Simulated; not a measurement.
BaCu:

```
Ba Cu
1.0
     0.00000    2.98757    2.98757
     2.98757    0.00000    2.98757
     2.98757    2.98757    0.00000
Ba Cu
1 1
Cartesian
  0.0000 0.0000 0.0000
  2.9876 2.9876 2.9876
```

The cell was built by a generator and needn't be a form met in nature.

Base run:

```yaml
Program: an electronic-structure code
Functional: PBEsol
Potentials_or_basis: built-in PAW
Cutoff: "420 eV (not typed: the program's choice for these potentials)"
k_mesh: 8 × 8 × 8
Occupations: fermi-dirac, width 0.05 eV
Spin: no spin polarisation
```

Its results: band gap on the k mesh none (metal or under the smearing width); pressure 7.8 GPa.

The run is repeated on the same cell with these changes: hubbard terms from none to Cu d U = 3 eV; hubbard projectors from none to ortho-atomic (the default). What comes out?

Band gap on the k mesh none (metal or under the smearing width); pressure 8.2 GPa.

Caveats: the PAW data sets come from PBE, with cores solved anew for the run's functional, which leaves a small shift of forces and pressure; the density of states is complete only up to the lowest level of the last band computed; U without spin polarisation on a metal has little footing (some runs); the U is typed as a test and isn't derived for this compound (some runs).

Timing: of two timed runs behind this (inputs of 2 atoms), the shorter took 2.1 s of wall time and the longer 3.5 s, on 2 threads of Arm Neoverse V1. Launch command: `dft run input.yaml --threads 2 --pin off --max-ram 5632MiB --backend cpu --events-out ev --progress --plain --runs-dir out`. The hosts were shared, and the program was a development build.
